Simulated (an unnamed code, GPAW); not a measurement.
# Si(111) with SiH2F on 25 % of the top atoms and H on the rest: bands and core levels, part 2 of 4

Aim: core-level components, unfolded bands and work function of Si(111) with SiH2F on 25 % of the top atoms and H on the rest.

The unnamed code and GPAW 26.7.0; DFT, PBE, plane-wave PAW, default files, scalar-relativistic (the session's first sound run).

So far, gap on the k-mesh (eV): step 2 (relaxation) 1.13.

### Step 3. Bands by layer

This is the main run. States are solved along the surface zone's path and weighed by where they lie along the normal, since photoemission sees the top layers. The cell holds 4 small cells, so the bands are unfolded.

The input, input.yaml:

```yaml
crystal:
  lattice:
    - [7.6791796437, 0.0, 0.0]
    - [3.8395898218, 6.6503646517, 0.0]
    - [0.0, 0.0, 25.2181769138]
  atoms:
    - { symbol: F, position: [0.1053852149, 0.1103438931, 0.7341307344] }
    - { symbol: H, position: [0.7843506916, 0.097827211, 0.7312890794] }
    - { symbol: H, position: [0.1050679883, 0.7830432483, 0.731182904] }
    - { symbol: Si, position: [-0.0052107783, -0.0063299611, 0.7105053036] }
    - { symbol: H, position: [0.5003304163, -0.0010204538, 0.6758085052] }
    - { symbol: H, position: [-0.0010928948, 0.5006897247, 0.6758280243] }
    - { symbol: H, position: [0.5002439875, 0.5000543881, 0.67581667] }
    - { symbol: Si, position: [-0.0001158596, -2.10075e-05, 0.6170458097] }
    - { symbol: Si, position: [0.4999479134, -0.000233991, 0.6162105408] }
    - { symbol: Si, position: [-0.0003244863, 0.5000392845, 0.6162286903] }
    - { symbol: Si, position: [0.499640523, 0.49985761, 0.616177607] }
    - { symbol: Si, position: [0.8331377921, 0.3331417593, 0.5856239475] }
    - { symbol: Si, position: [0.3330181968, 0.333116324, 0.5856366674] }
    - { symbol: Si, position: [0.8332709408, 0.8333318785, 0.585439661] }
    - { symbol: Si, position: [0.3329866501, 0.8333093315, 0.585582085] }
    - { symbol: Si, position: [0.8333594192, 0.3331977833, 0.4919108081] }
    - { symbol: Si, position: [0.3332463694, 0.3332913993, 0.4919401923] }
    - { symbol: Si, position: [0.8334014379, 0.8334625333, 0.4917883178] }
    - { symbol: Si, position: [0.3331827473, 0.8333621944, 0.4918870761] }
    - { symbol: Si, position: [0.1666445646, 0.166656906, 0.4601806743] }
    - { symbol: Si, position: [0.6665041421, 0.166804907, 0.4601634665] }
    - { symbol: Si, position: [0.1667449826, 0.6665337706, 0.4601596011] }
    - { symbol: Si, position: [0.6666479702, 0.6666478259, 0.4602364576] }
    - { symbol: Si, position: [0.166666667, 0.166666667, 0.366551199] }
    - { symbol: Si, position: [0.666666667, 0.166666667, 0.366551199] }
    - { symbol: Si, position: [0.166666667, 0.666666667, 0.366551199] }
    - { symbol: Si, position: [0.666666667, 0.666666667, 0.366551199] }
    - { symbol: Si, position: [0.0, 0.0, 0.335472307] }
    - { symbol: Si, position: [0.5, 0.0, 0.335472307] }
    - { symbol: Si, position: [0.0, 0.5, 0.335472307] }
    - { symbol: Si, position: [0.5, 0.5, 0.335472307] }
    - { symbol: H, position: [0.0, 0.0, 0.277577559] }
    - { symbol: H, position: [0.5, 0.0, 0.277577559] }
    - { symbol: H, position: [0.0, 0.5, 0.277577559] }
    - { symbol: H, position: [0.5, 0.5, 0.277577559] }
kpoints:
  mp_grid: { grid: [3, 3, 1] }
scf:
  occupations: { method: fermi_dirac, width: 0.02 }
  n_extra_bands: 38
hamiltonian:
  xc: pbe
  pseudopotentials: { kind: paw }
output:
  forces: true
  write_potential: true
  volumetric_format: []
  dos:
    projected:
      site_lists:
        adsorbate: [3, 0, 1, 2, 4, 5, 6]
        layer_1: [7, 8, 9, 10]
        layer_2: [11, 12, 13, 14]
        layer_3: [15, 16, 17, 18]
        middle: [19, 20, 21, 22]
        other_layers: [23, 24, 25, 26, 27, 28, 29, 30, 31, 32, 33, 34]
    de: 0.05
    e_range: [-30, 12]
    method: { smearing: { sigma: 0.12, scheme: gaussian } }
  eigenstates:
    kpoints:
      - [0.33333333, -0.33333333, 0.0]
      - [0.25, -0.375, 0.0]
      - [0.16666667, -0.41666667, 0.0]
      - [0.08333333, -0.45833333, 0.0]
      - [0.0, 0.5, 0.0]
      - [-0.08333333, 0.45833333, 0.0]
      # [... 29 more points ...]
      - [0.25, 0.5, 0.0]
      - [0.29166667, -0.41666667, 0.0]
    e_range: [-8.0, 6.0]
    unfold:
      supercell_matrix: [[2, 0, 0], [0, 2, 0], [0, 0, 1]]
      layers:
        axis: 3
        edges: [0.118962, 0.357654, 0.418151, 0.593557, 0.646428, 0.892743]
efield:
  axis: 3
  dipole_correction: true
```

Command:

```sh
$ dft run input.yaml --threads 8 --pin off --max-ram 24576MiB --backend cpu --events-out ev --progress --plain --runs-dir out
```

Numbers of over 12 decimals in the logs are rounded to 6 here.

The program printed:

```text
[...]
Crystal: 35 atoms, lattice volume = 1287.876 Å³
Basis set: ecut = 420 eV, 25063 PW (Γ), exchange–correlation on 108×108×360 points (8 copies of the dense FFT grid, shifted against one another)
Bands: 96, of which v1, the nominal top of the filled ones, is band 58 counted from 1 (57 counted from 0)
Symmetry: 1 space group operations
[...]
k-points: 5 of 9 (time reversal used)
[...]
SCF iter   1: F=—  HF=-16846.455778 eV  |F-HF|=—  |Δ(HF+E_count)|=         —  Δρ=2.01e-3  dr2=4.16e-1  ethr=1.77e-3  p=-0.182 e·Å  D=-2.56e-2 V/Å  ΔV_dip=0.65 eV  dr2_dipole=1.42e-2  V_vac-E_F(+/−)=4.37/3.72 eV  ⟨swp⟩=8.4  Hψ=2737  notcnv=0  defer=35
[...]
SCF iter   9: F=-16846.397626 eV  HF=-16846.397626 eV  |F-HF|=1.19e-8  |Δ(HF+E_count)|=   1.17e-7  Δρ=1.13e-6  dr2=1.71e-8  ethr=8.62e-11  p=-0.103 e·Å  D=-1.45e-2 V/Å  ΔV_dip=0.36 eV  dr2_dipole=6.00e-13  V_vac-E_F(+/−)=4.49/4.13 eV  ⟨swp⟩=22.8  Hψ=4752  notcnv=0
SCF 1 converged in 9 iterations: F = -16846.397626 eV  dr2 = 1.71e-8
[...]
NSCF: frozen V_eff on 37 k-points
efield: sawtooth ramp at fractional position 0.9559 (kept from the solve that this one continues, or follows in the run), width 0.1000; the density the first Hamiltonian is built on has a dipole p = -0.103 e·Å; the dipole correction subtracts the counter field D = -1.45e-2 V/Å, which shifts the + side's vacuum level by +0.36 eV against the − side's; the planar-averaged density in the ramp window peaks in size at 8.3e-7 e/Å³
[...]
SCF converged after 9 iterations
Free energy (F): -16846.397626 eV
[...]
Internal energy: -16846.397626 eV  (E = F + TS)
E sigma→0 (E₀):  -16846.397626 eV
Fermi energy:    0.146617 eV
Dipole field:    D = -0.014472 V/Å  (p = -0.103000 e·Å, saw-weighted, corrected)
Work function:   Φ+ = 4.4950 eV   Φ− = 4.1300 eV
[...]
--- Forces (eV/Å), atoms counted from 1 ---
  atom   1  F     -0.01230938    -0.00740268    -0.00174633
  atom   2  H      0.00784567    -0.00097878    -0.00087434
  atom   3  H      0.00078705     0.01781615    -0.00690410
  atom   4  Si     0.00938508    -0.00278275     0.01592433
  atom   5  H      0.00156438     0.00175541    -0.00100089
  atom   6  H      0.00208030    -0.00013246    -0.00215401
  atom   7  H     -0.00451645    -0.00072009    -0.00163412
  atom   8  Si    -0.00600258    -0.00627604    -0.00415086
  atom   9  Si    -0.00081430    -0.00414065     0.00069904
  atom  10  Si    -0.00235163     0.00304755     0.00154264
  atom  11  Si     0.00558552     0.00023349     0.00151713
  atom  12  Si    -0.00015978     0.00168107    -0.00445693
  atom  13  Si     0.00030421     0.00082059     0.00588902
  atom  14  Si    -0.00218255    -0.00161266    -0.00027062
  atom  15  Si     0.00229584    -0.00067563    -0.00166535
  atom  16  Si     0.00001327    -0.00103981     0.00105079
  atom  17  Si     0.00048855     0.00009652    -0.00005753
  atom  18  Si     0.00100199     0.00059899     0.00000967
  atom  19  Si    -0.00087404    -0.00029778     0.00014307
  atom  20  Si    -0.00079241     0.00027436    -0.00052772
  atom  21  Si     0.00077119    -0.00041266    -0.00017074
  atom  22  Si     0.00036482     0.00113566    -0.00010790
  atom  23  Si    -0.00033060    -0.00036484    -0.00228077
  atom  24  Si    -0.00049703     0.00022311    -0.07276606
  atom  25  Si    -0.00153035     0.00278090    -0.07582624
  atom  26  Si     0.00084464    -0.00259410    -0.07658120
  atom  27  Si    -0.00084741    -0.00094919    -0.06491718
  atom  28  Si     0.00035507     0.00010836     0.85170213
  atom  29  Si     0.00041673     0.00187653     0.85091115
  atom  30  Si     0.00187973    -0.00051946     0.85033701
  atom  31  Si    -0.00209981    -0.00132814     0.84851780
  atom  32  H     -0.00040873    -0.00017644    -0.77708016
  atom  33  H     -0.00026580    -0.00032601    -0.77755303
  atom  34  H     -0.00044290    -0.00009317    -0.77761269
  atom  35  H      0.00045473     0.00038348    -0.77786893
  max |Σ_I F_I| component: 3.61e-5 eV/Å
--- Band table (eV; the first three rows and the last of 5) ---
  k-point 0: bands = [... 54 lower, -0.8637, -0.8609, -0.4170, -0.4154, 0.7137, 0.7154, 0.7254, 1.1537, ... 34 higher]
  k-point 1: bands = [... 54 lower, -1.5346, -1.4559, -1.3625, -0.8167, 0.8580, 1.4629, 1.4961, 1.5669, ... 34 higher]
  k-point 2: bands = [... 54 lower, -1.5347, -1.4560, -1.3625, -0.8168, 0.8583, 1.4616, 1.4958, 1.5667, ... 34 higher]
  k-point 4: bands = [... 54 lower, -2.3354, -1.5905, -1.5678, -1.4478, 1.9161, 2.0126, 2.0594, 2.1949, ... 34 higher]
```

Elapsed: 2.5 min, on 8 threads of Arm Neoverse V2, shared host; peak memory 7.1 GiB; 20 min of CPU time.

Numbers from this step:

* Fermi energy: 0.1466 eV
* zero of energy: valence-band maximum
* share of occupied states in no projected shell: 0.0119 of the occupied states in the window

A(k,E), total over k along the path and E. Zero: valence-band maximum.

Ten even steps from '_' (0.1 eV⁻¹) to '@' (7.2 eV⁻¹), each cell a mean:
```
..::--====++--==++**--::::::::==**==--::::::::......::==--..
------==******++----**------++##**==------::::::..__::------
__....::--++**********@@@@@@%%++----::::::::::::--====::..__
__..::........--==++++++++++++==--..::............--++::____
++==::------------==++==--==++==--::::--::..____::--..::==++
........______________::----....::::::::--====----::::::....
__________________________________..::::..::::----..________
________________________________________........____________
________________________....________________________________
__________________..--==**++--::..__________________________
______________..::==++********==--::::..____________________
________......--==++++--..::==++======----::::::::__________
....::..__..====----::______..::::::::------====----::::....
----::::==++==::--::__________..--::::::::::::::--::::::----
::::--====::..--::..__________....--::..::::::::--====--::::
--======------::::................::--::::::::::::::--====--
====----::......__________________......::::::::::::::--====
..________....______________________....__________________..
________..................................__________________
....::::::::::......::::::::::......::::::::................
----::::......::..................::::....::::--------------
....__......__________________________......................
```
Columns: k along the path (Å⁻¹) from 0 to 2.58; rows upwards: E (eV) from -7.14 to 5.03.

A(k,E), top over k along the path and E. Zero: valence-band maximum.

Values in eV⁻¹, 12 rows by 16 columns, each cell a mean:
```
0.43 0.42 0.38 0.38 0.47 0.57 0.62 0.61 0.60 0.50 0.40 0.31 0.31 0.27 0.37 0.42
0.20 0.26 0.31 0.33 0.34 0.32 0.31 0.31 0.28 0.27 0.23 0.29 0.29 0.33 0.27 0.20
0.28 0.24 0.22 0.20 0.17 0.17 0.17 0.16 0.14 0.13 0.15 0.12 0.10 0.14 0.21 0.28
0.02 0.03 0.02 0.02 0.02 0.03 0.05 0.04 0.03 0.05 0.07 0.11 0.13 0.10 0.07 0.03
0.01 0.01 0.01 0.01 0.01 0.01 0.02 0.02 0.01 0.01 0.01 0.01 0.01 0.01 0.01 0.01
0.02 0.01 0.02 0.04 0.06 0.09 0.11 0.11 0.07 0.03 0.02 0.02 0.02 0.02 0.01 0.02
0.05 0.08 0.10 0.11 0.14 0.14 0.11 0.12 0.14 0.14 0.13 0.13 0.13 0.11 0.08 0.05
0.27 0.26 0.25 0.21 0.16 0.13 0.14 0.14 0.14 0.21 0.21 0.18 0.16 0.18 0.22 0.27
0.43 0.42 0.37 0.32 0.33 0.32 0.31 0.32 0.34 0.33 0.38 0.47 0.52 0.53 0.50 0.45
0.17 0.16 0.15 0.16 0.15 0.17 0.17 0.17 0.17 0.16 0.17 0.17 0.17 0.16 0.15 0.17
0.51 0.53 0.59 0.63 0.64 0.62 0.63 0.62 0.63 0.64 0.63 0.56 0.52 0.51 0.52 0.52
0.11 0.14 0.17 0.18 0.20 0.22 0.21 0.22 0.22 0.20 0.18 0.17 0.15 0.14 0.13 0.11
```
Columns: k along the path (Å⁻¹) from 0 to 2.58; rows upwards: E (eV) from -7.14 to 5.03.

A(k,E), middle over k along the path and E. Zero: valence-band maximum.

Ten even steps from '_' (0.02 eV⁻¹) to '@' (2.77 eV⁻¹), each cell a mean:
```
....--++====--====**::..____..--++::..................--::..
::::::==######**::::++::....--**++==------------..__::----::
______..--++****####**@@@@@@%%**====--::::::::::==++----____
__..::::......--==++**######**++--::::........::..--**--..__
**++----======++++****++====++==----::==::..____::--::--++**
..::::....____________--==--....----::::==++==------::::::..
__________________________________..::--::::----==::________
________________________________________..::::::____________
________________________....________________________________
__________________..--++**++==::..__________________________
______________::--==++##%%%%**==::::::::____________________
______..::::::--++****++::--**##++==------------::..________
..::::::....====------______..----====------------==--::::..
==------++**==------__________::::::::::========--::----====
::::--====::..--::..____________::::....::::----==++==--::::
::::----::::::::::................::::............::----::::
====--::....::::__________________..::................--====
..________::..______________________..::__________________..
______..::..__________________________..::__________________
____::::....__________________________....::..______________
====::....................................::--==============
::..__..::..__________________________..::................::
```
Columns: k along the path (Å⁻¹) from 0 to 2.58; rows upwards: E (eV) from -7.14 to 5.03.

A(k,E), bottom over k along the path and E. Zero: valence-band maximum.

Ten even steps from '0' (0.01 eV⁻¹) to '9' (1.96 eV⁻¹), each cell a mean:
```
112344356521112365332221112321
333344543473335864332111102333
001123445559997422212222333210
001100123443333321110111123100
321122222233233222121000121123
001000000001210012222333211110
000000000000000000111112100000
000000000000000000000000000000
000000000000100000000000000000
000000000024542110000000000000
000000012344444321110000000000
000011123331112323322211100000
011101322210000121122333221110
211134212100000021111111121112
112332121000000012211111123211
444322311111111111222111112344
433321100000000000112233333334
000000000000000000000000000000
000010111111110111101000000000
000111111111111111111100000000
111111111111111111111112222211
000011000000000000001110000000
```
Columns: k along the path (Å⁻¹) from 0 to 2.58; rows upwards: E (eV) from -7.14 to 5.03.

Peaks of A(k,E) at the labelled points: for each region the eleven nearest the zero at most, each over 6 % of that point's highest, less those above the energy where the solved bands run out; weight and spread sum the levels within three half widths or 0.3 eV, so near peaks share levels. Peaks of the spectral function, the first 40 of 131 rows:

```
point  weight on  E (eV)  A (1/eV)  weight near the peak  rms spread of levels (eV)
    K      total      -5     0.648                 0.133                          0
    K      total   -4.36     3.246                 1.042                      0.085
    K      total   -3.94      5.83                 2.278                      0.108
    K      total    -3.6     3.532                 1.112                      0.108
    K      total    -3.3     2.186                 1.235                      0.145
    K      total   -2.92     2.734                 0.736                      0.032
    K      total   -2.28     6.565                 2.112                      0.029
    K      total    2.44     6.638                 2.957                      0.095
    K      total    3.44     0.843                 0.311                      0.124
    K      total    3.72     0.761                 0.387                      0.166
    K      total    4.46     4.477                 2.141                        0.1
    K        top   -4.36     0.273                 0.085                       0.09
    K        top   -3.98     0.331                 0.091                      0.071
    K        top    -3.6     0.768                  0.38                      0.143
    K        top   -3.32     0.625                 0.322                      0.136
    K        top   -2.92     0.664                 0.195                      0.053
    K        top   -2.22     0.322                 0.133                        0.1
    K        top    2.44     0.674                 0.323                      0.102
    K        top    3.46     0.259                 0.117                      0.123
    K        top     3.7     0.254                 0.149                      0.167
    K        top    4.38      0.81                  0.47                      0.128
    K        top    4.44     0.812                 0.425                      0.107
    K     middle   -6.58     3.466                 1.127                      0.021
    K     middle   -4.36     1.947                 0.655                      0.076
    K     middle   -3.98     1.542                 0.522                      0.074
    K     middle    -3.6     0.757                 0.206                       0.09
    K     middle   -3.28     0.612                 0.136                      0.064
    K     middle   -2.92     1.177                 0.323                      0.018
    K     middle   -2.28     3.431                 1.096                      0.023
    K     middle    2.44     3.337                  1.43                       0.09
    K     middle    4.48     1.339                 0.619                      0.096
    K     middle    5.12     0.288                 0.169                       0.18
    K     bottom   -4.36      0.51                 0.166                      0.098
    K     bottom   -3.92     1.816                 0.604                      0.079
    K     bottom    -3.6     1.063                 0.279                      0.038
    K     bottom   -3.28     0.578                 0.144                      0.076
    K     bottom   -2.92     0.418                 0.102                      0.018
    K     bottom   -2.28      1.07                 0.333                      0.015
    K     bottom    2.44     1.032                 0.475                      0.099
    K     bottom    3.44     0.204                 0.076                      0.124
```

The DOS has structure finer than the step of the table below, so its rows give means over 2 eV, whole bins alone (the curve runs from -26.6 to 4.84 eV). Peaks (eV: height): total -6.6: 29.9, -1.7: 25.9, 3.6: 30.6, 4.2: 42.4; Si 3p -2.3: 23.5, -1.7: 23.6, 3.6: 19.0, 4.2: 22.5; Si 3s -9.8: 7.76, -9.5: 8.66, -9.0: 9.35, -6.6: 11.9; H 1s -6.6: 2.11, -6.0: 2.08, -4.0: 3.33, -3.6: 4.23; F 2p -8.7: 1.24, -5.8: 8.03, -5.0: 1.27.

Table of DOS by E, zero at the valence-band maximum; means over each step; values in states/eV/cell:

```csv
E (eV),total,Si 3p,Si 3s,H 1s,F 2p,F 2s
-24,0.999,0.0696,0.0412,0.00174,0.0130,0.870
-22,0,0,0,0,0,0
-20,0,0,0,0,0,0
-18,0,0,0,0,0,0
-16,0,0,0,0,0,0
-14,0,0,0,0,0,0
-12,0.796,0.106,0.667,0.0172,2.7e-4,1.0e-4
-10,7.68,1.87,5.31,0.331,0.104,0.0185
-8,6.40,1.85,3.69,0.531,0.255,0.0276
-6,10.7,4.32,3.25,1.08,1.95,0.00871
-4,12.2,8.64,1.03,1.90,0.402,4.9e-4
-2,17.0,15.2,0.596,0.828,0.0806,5.6e-4
0,2.29,2.19,0.0195,0.0264,0.00280,5.8e-5
2,11.2,6.24,2.75,0.389,0.0190,0.0117
```

This run's widths, added to any smearing of the DOS itself: Gaussian 0.2 eV, Lorentzian 0.05 eV plus 0.08 an eV of depth. Intensity against binding energy, zero at the valence-band maximum; values in % of the maximum within 13 eV:

```
binding energy (eV)  21.2 eV  60 eV  1486.7 eV  8047.8 eV  9251.7 eV
                  0     2.81   2.10       4.33       1.60       1.53
                  2     29.9   18.7       39.4       16.3       15.7
                  4     67.3   23.7       37.8       22.4       22.0
                  6     83.5   81.5       71.2       60.3       60.1
                  8     22.3   14.9       61.8       61.0       61.0
                 10     15.2   10.6       75.8       77.1       77.1
                 12        -   1.80       12.9       13.1       13.1
                 14        -  0.590       2.95       2.83       2.83
                 16        -  0.375       1.68       1.48       1.47
                 18        -  0.332       1.47       1.15       1.13
                 20        -  0.425       1.97       1.34       1.31
                 22        -  0.924       4.51       2.77       2.69
                 24        -   4.62       23.2       13.7       13.2
                 26        -   2.56       12.8       7.57       7.31
```

(Part 2 of 4 ends here.)

[Logs are printed without paths, hosts, clocks, repeated set-up lines and the standing remarks that a program may print on its own settings, such as how far it seeks lower states.]

[Hosts, paths, dates, database ids (printed as entryN), source tags and the programs' standing remarks are cut or masked in the printed files.]

[Maps of the electrostatic potential energy from the unnamed code leave out the sawtooth potential of an applied field or a dipole correction, so their vacuum need not be flat; work functions include it.]
